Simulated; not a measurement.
The calculation used DFT PBE, scalar-relativistic, plane waves, PAW. All cells share a 420 eV cutoff and Γ-centred k meshes spaced about 0.3 Å⁻¹ or finer (0.25 for metals, 2π included). No spin polarisation in the final relaxations.

These are static total energies at zero pressure. All come from trial cells, and lower structures may exist.

**Question.** Order these relaxed structures of HfZrSe3 by energy, lowest first, with the energy over the lowest of them.
A.

```
CELL_PARAMETERS angstrom
3.75775 0.00000 0.00000
-1.87888 3.25431 0.00000
0.00000 0.00000 10.13210
ATOMIC_POSITIONS crystal
Zr 0.33333 0.66667 0.48126
Hf 0.00000 0.00000 0.15587
Se 0.33333 0.66667 0.00061
Se 0.66667 0.33333 0.31455
Se 0.66667 0.33333 0.64271
```

B.

```
CELL_PARAMETERS angstrom
3.84159 0.00000 0.00000
-1.92080 3.32692 0.00000
0.00000 0.00000 10.02130
ATOMIC_POSITIONS crystal
Zr 0.33333 0.66667 0.48249
Hf 0.00000 0.00000 0.16961
Se 0.33333 0.66667 0.01722
Se 0.66667 0.33333 0.32346
Se 0.00000 0.00000 0.63723
```

C.

```
CELL_PARAMETERS angstrom
3.32158 1.91771 6.29057
-3.32158 1.91771 6.29057
0.00000 -3.83543 6.29057
ATOMIC_POSITIONS crystal
Zr 0.66621 0.66621 0.66621
Zr 0.33379 0.33379 0.33379
Hf 0.83181 0.83181 0.83181
Hf 0.16819 0.16819 0.16819
Se 0.91780 0.58371 0.24504
Se 0.24504 0.91780 0.58371
Se 0.58371 0.24504 0.91780
Se 0.08220 0.41629 0.75496
Se 0.75496 0.08220 0.41629
Se 0.41629 0.75496 0.08220
```

D.

```
CELL_PARAMETERS angstrom
3.24179 1.87165 6.47881
-3.24179 1.87165 6.47881
0.00000 -3.74330 6.47881
ATOMIC_POSITIONS crystal
Zr 0.00000 0.00000 0.00000
Zr 0.50000 0.50000 0.50000
Hf 0.33586 0.33586 0.33586
Hf 0.66414 0.66414 0.66414
Se 0.24309 0.57848 0.92298
Se 0.92298 0.24309 0.57848
Se 0.57848 0.92298 0.24309
Se 0.75691 0.42152 0.07702
Se 0.07702 0.75691 0.42152
Se 0.42152 0.07702 0.75691
```

**Answer.** D (0 meV/atom), C (74 meV/atom), B (97 meV/atom), A (108 meV/atom). Forms: D R-3; C Zr and Hf ordered on corundum sites, R-3; B P3m1; A P3m1. Counting Se atoms around Hf and Zr (those within 1.25 times the shortest such distance or 1.15 times the sum of covalent radii): D has Hf 6, Zr 6; C has Hf 6, Zr 6; B has Hf 6, Zr 6; A has Hf 6, Zr 6.

The k mesh leaves some 4 meV/atom of noise in the energy of each metallic cell. Weakly bound directions are ill-defined at this level, which has no dispersion term (P3m1 at 25.6 Å³/atom, P3m1 at 24.8 Å³/atom), and this can change margins and order among such cells. These runs have no spin–orbit coupling, which can matter for Hf. Cells relaxed within their symmetry can be saddle points. Some types were kept out of the candidates beforehand, so the set may lack a known form.

Cost: 8 of the runs behind this (PBE cell relaxation; inputs of 5 to 10 atoms) took 26 s to 7.7 min of wall time each (median 3 min), on one thread of Intel Xeon Platinum 8259CL (Skylake/Cascade Lake). Launch command: `dft run input.yaml --threads 1 --pin off --max-ram 2560MiB --backend cpu --events-out ev --progress --plain --runs-dir out`. The hosts were shared, so the times are rough. The program was a development build.
